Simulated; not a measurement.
**What DFT gives for ScF₃**

```
CELL_PARAMETERS angstrom
5.09474 0.00000 0.00000
-2.54737 4.41218 0.00000
-2.54737 1.47073 4.62469
ATOMIC_POSITIONS crystal
Sc 0.00000 0.00000 0.00000
Sc 0.50000 0.50000 0.50000
F 0.88380 0.75000 0.75000
F 0.25000 0.38380 0.75000
F 0.61620 0.11620 0.75000
F 0.11620 0.25000 0.25000
F 0.75000 0.61620 0.25000
F 0.38380 0.88380 0.25000
```

The numbers come from plane-wave PAW DFT: PBE, no spin polarisation, 420 eV, 6×6×6 Γ-centred k points, fermi-dirac occupations (width 0.1343 eV). Nothing was relaxed.

(1) What do density and ELF say about some of the short contacts?

(2) What is the character of the valence top and the conduction bottom?

(3) Metal or insulator? Give the gap.

(4) Is the cell too large or too small?

Origin: a known structure type with other elements, at an estimated volume, so it need not be a known compound.

Answers

(1) Sc–F at 1.99 Å: least valence density 0.58 e/Å³ and ELF 0.12 there. Both are smooth PAW fields, read partly inside the augmentation spheres.

(2) Within 0.7 eV of the edges, the states project mainly on F p (98 %) below the gap and on Sc d (91 %) above it.

(3) The gap is 6.98 eV, indirect (the least direct gap found is 7.05 eV).

(4) The pressure is 9.3 GPa (compression positive), so with the atoms held at these fractions the cell would first expand.

The run behind this (8 atoms in its input) needed 55 s of wall time on one thread (processor not recorded). The program was a development build.
